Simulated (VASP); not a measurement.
# PbO₂: on-the-fly training of a machine-learned force field

PbO₂, P4_2/mnm (no. 136), 24 atoms in the cell. PBE, machine-learned force field (on-the-fly training); PAW potentials Pb, O (PBE set).

Atoms in the training cell: 24; Temperature the field is meant for (K): 900; Ensemble of the training: NpT, Langevin, temperature ramp.

## Input

INCAR:
```
PREC     = Normal         # precision mode
ENCUT    = 520            # plane-wave cutoff, eV
EDIFF    = 1E-6           # SCF threshold, eV
ISMEAR   = 0              # smearing method
SIGMA    = 0.05           # smearing width, eV
ALGO     = Normal         # electronic algorithm
LREAL    = Auto         
LASPH    = True           # aspherical terms in the spheres
NELM     = 80             # most SCF steps
NELMIN   = 4            
LWAVE    = False          # write WAVECAR
LCHARG   = False          # write CHGCAR
GGA      = PE             # functional
KPAR     = 4            
IBRION   = 0              # ionic algorithm
NSW      = 6000           # ionic steps
POTIM    = 1.5            # step
TEBEG    = 270          
TEEND    = 1170         
ISYM     = 0            
MDALGO   = 3            
LANGEVIN_GAMMA= 10 10        
ISIF     = 3              # what is computed and relaxed
RANDOM_SEED= 326490 0 0   
LANGEVIN_GAMMA_L= 5            
PMASS    = 100          
ML_LMLFF = True         
ML_MODE  = train        
NWRITE   = 0            
ML_MCONF = 600          
ML_MB    = 1200          
```

KPOINTS:
```
k-points
0
Monkhorst-Pack
  2 2 2
```

POSCAR:
```
PbO2
1.0
    4.994959870000      4.994959870000      0.000000000000
   -4.994959870000      4.994959870000      0.000000000000
    0.000000000000      0.000000000000      6.818001920000
Pb O
8 16
Direct
    0.487229384362     -0.003137728334      0.247814360057
    0.509348374027      0.004297940202      0.750965441787
   -0.008032663189      0.498605796398      0.256589136637
    0.011456859725      0.491819668410      0.739146421384
    0.003854408646      0.015365194282      0.001785412585
   -0.010905979723      0.009900611972      0.489763341339
    0.493289472109      0.500848548984     -0.006277323298
    0.502944723348      0.496297481111      0.494812868066
    0.700015503014      0.002523848988     -0.014458987170
    0.685138683097     -0.004348486766      0.498476193815
    0.184950988674      0.507868586585     -0.000333403318
    0.184449267506      0.495533965596      0.496513433099
    0.485305962140      0.690986163336      0.251978166640
    0.500366045964      0.706262717802      0.756306137760
   -0.010364574699      0.206204456209      0.240304637865
    0.000460599573      0.192634552657      0.732501356161
    0.497061762850      0.307294619536      0.258465828052
    0.497336886051      0.318957513316      0.740328784510
   -0.007037678530      0.804370783624      0.262749171730
    0.018017836063      0.818621358647      0.755649013186
    0.317553219176     -0.000025885238     -0.005338322368
    0.315118874160      0.008531103460      0.496510261189
    0.808435430974      0.498738590516      0.005361246594
    0.804322204525      0.501276567933      0.502133012852
```

Commands:
```
cat potpaw_PBE.64/Pb/POTCAR potpaw_PBE.64/O/POTCAR > POTCAR
# POSCAR: the crystal's sites, moved at random by about 0.06 A along each axis
mpirun -np 4 vasp_std > vasp.out
cp ML_ABN ../ML_AB.train
cp ML_FFN ../ML_FF.train
```

## Result

- MD steps with a DFT calculation: 295
- MD steps: 6000
- Force error on the training data while learning (meV/Å): 32.1
- Energy error on the training data while learning (meV/atom): 0.666
- Last threshold of the force error (eV/Å): 0.0273

Errors on the training data as learning went on:

| MD step | Energy (meV/atom) | Forces (meV/Å) | Stress (kbar) |
|---|---|---|---|
| 1 | 1.191 | 93.9 | 92.99 |
| 7 | 0.083 | 32.0 | 0.15 |
| 12 | 0.157 | 28.1 | 0.23 |
| 96 | 0.277 | 21.3 | 0.76 |
| 1108 | 0.309 | 22.7 | 0.90 |
| 1828 | 0.364 | 22.7 | 0.81 |
| 2438 | 0.364 | 23.5 | 0.78 |
| 3039 | 0.379 | 24.8 | 0.76 |
| 3641 | 0.419 | 26.0 | 0.80 |
| 4031 | 0.436 | 26.9 | 0.83 |
| 4407 | 0.510 | 28.2 | 0.89 |
| 5344 | 0.561 | 29.3 | 0.88 |
| 5700 | 0.620 | 30.6 | 0.88 |
| 6000 | 0.666 | 32.1 | 0.93 |

DFT calculations in each fifth of the run: 54, 52, 57, 66, 66.

ML_LOGFILE:
```
ML_LOGFILE 0.2.5

* MEMORY INFORMATION ********************

Estimated memory consumption for ML force field generation (MB):

Persistent allocations for force field  :    339.7
|
|-- CMAT for basis  :     52.4
|-- SINV for basis  :     13.1
|-- FMAT for basis  :    242.8
|-- DESC for basis  :      5.9
|-- DESC product matrix  :      6.6

Persistent allocations for ab initio data     :      1.3
|
|-- Ab initio data  :      1.3
|-- Ab initio data (new)  :      0.1

Temporary allocations for sparsification  :    124.8
|
|-- SVD matrices  :    124.7

Other temporary allocations  :     45.2
|
|-- Descriptors  :      7.2
|-- Regression  :     30.1
|-- Prediction  :      7.9

Total memory consumption  :    524.2

********************

* MACHINE LEARNING SETTINGS ********************

General settings
------------------------------------------------------------
Machine learning operation mode in strings (supertag)  :         train (I) ML_MODE
Machine learning operation mode  :             0     ML_ISTART
Machine learning force field type  :        kernel     ML_TYPE
Controls the verbosity of the output at each MD step when machine learning is used  :             1     ML_OUTPUT_MODE
[... 436 lines left out ...]

Program part                                         system clock (sec)       cpu time (sec)
---------------------------------------------------|--------------------|-------------------
Setup (file I/O, parameters,...)                   |              0.273 |              0.261
Descriptor and design matrix                       |            104.362 |            100.684
Sparsification of configurations                   |             22.119 |             21.343
Regression                                         |             25.391 |             24.432
Prediction                                         |            239.648 |            231.852
---------------------------------------------------|--------------------|-------------------
TOTAL                                              |            391.794 |            378.573

********************
```

Limits: These errors are on the data that the field was fitted to, not on fresh structures.

VASP 6.6.1 took 4357 s on 4 cores (Intel Xeon 6975P-C (Granite Rapids)), a shared host.
